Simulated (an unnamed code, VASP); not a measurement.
## Two plane-wave programs on AgI2

```
Ag I
1.0
     4.23481    0.00000    0.00000
    -2.11741    3.66745    0.00000
     0.00000    0.00000    5.92108
Ag I
1 2
Direct
  0.00000 0.00000 0.00000
  0.33333 0.66667 0.27546
  0.66667 0.33333 0.72454
```

Alike in both runs: task relaxation of cell and atoms; functional PBE; dispersion D3(BJ); k mesh 12 × 12 × 8; occupations gaussian, width 0.1 eV; no spin polarisation.

```csv
,VASP,unnamed code
version,VASP 6.6.1,unnamed code
potentials or method,"VASP PAW PBE potentials, release 64 (Ag, I)","scalar-relativistic, plane waves, PAW"
plane-wave cutoff (eV),600,420
valence electrons in the cell,25,53
```

|  | VASP | unnamed code | unnamed code less VASP |
| --- | --- | --- | --- |
| gap on the k mesh at the Fermi level, each at its own relaxed structure (eV) | none | none | - |
| relaxed volume (Å³/atom) | 30.67 | 30.68 | +0.014 |
| relaxed cell length with the largest relative difference (Å) | 4.258 | 4.260 | +0.0016 |

A gap of «none» marks a metal or a gap that the smearing closes. The two sets of potentials don't hold the same shells in valence.

Caveats: an odd number of electrons without spin polarisation forces a metal; a magnetic or distorted state may lie lower; pairwise dispersion overbinds metals, which lowers pressure and volume. The runs have no spin-orbit coupling, so splittings on I are missing.

Run times:

- unnamed code: 66 s of wall time on 1 thread of an Intel Xeon 6975P-C (Granite Rapids), started by `dft run input.yaml --threads 1 --pin off --max-ram 2048MiB --backend cpu --events-out ev --progress --plain --runs-dir out`.

Each run was timed once on a host shared with other jobs, which can slow it. The unnamed code's time covers its whole relaxation, of 5 steps. The unnamed code was a development build. These times show the scale of the cost.
